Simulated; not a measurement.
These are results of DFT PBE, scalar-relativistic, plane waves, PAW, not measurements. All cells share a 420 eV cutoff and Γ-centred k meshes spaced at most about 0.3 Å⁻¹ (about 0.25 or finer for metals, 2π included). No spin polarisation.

Temperature and zero-point effects are left out.

Task: Which of these relaxed structures of MgCd5O6 is the lowest in energy?
A.

```
CELL_PARAMETERS angstrom
3.32879 0.00000 0.00000
0.00000 3.32879 0.00000
0.00000 0.00000 14.10653
ATOMIC_POSITIONS crystal
Mg 0.50000 0.50000 0.50000
Cd 0.00000 0.00000 0.66034
Cd 0.50000 0.50000 0.82769
Cd 0.00000 0.00000 0.00000
Cd 0.50000 0.50000 0.17231
Cd 0.00000 0.00000 0.33966
O 0.00000 0.00000 0.82924
O 0.50000 0.50000 0.00000
O 0.00000 0.00000 0.17076
O 0.50000 0.50000 0.34748
O 0.00000 0.00000 0.50000
O 0.50000 0.50000 0.65252
```

B.

```
CELL_PARAMETERS angstrom
3.30297 0.00000 0.00000
-1.65149 2.86046 0.00000
0.00000 0.00000 16.38925
ATOMIC_POSITIONS crystal
Mg 0.00000 0.00000 0.50000
Cd 0.66667 0.33333 0.65744
Cd 0.33333 0.66667 0.34255
Cd 0.66667 0.33333 0.17126
Cd 0.00000 0.00000 0.00000
Cd 0.33333 0.66667 0.82874
O 0.33333 0.66667 0.56919
O 0.66667 0.33333 0.43081
O 0.00000 0.00000 0.25708
O 0.33333 0.66667 0.08568
O 0.66667 0.33333 0.91432
O 0.00000 0.00000 0.74292
```

Result: B. The other, A, lies 16 meV/atom higher. Forms: B P-3m1; A P4/mmm. Counting O atoms around Cd and Mg (those within 1.25 times the shortest such distance or 1.15 times the sum of covalent radii; a plus sign parts nearer from farther groups): B has Mg 6, Cd 6; A has Mg 2+4, Cd 6. Both come from invented guesses.

For metals, differences of a few meV/atom aren't resolved. Cells relaxed within their symmetry can be saddle points. Some types were kept out of the candidates beforehand, so the set may lack a known form.
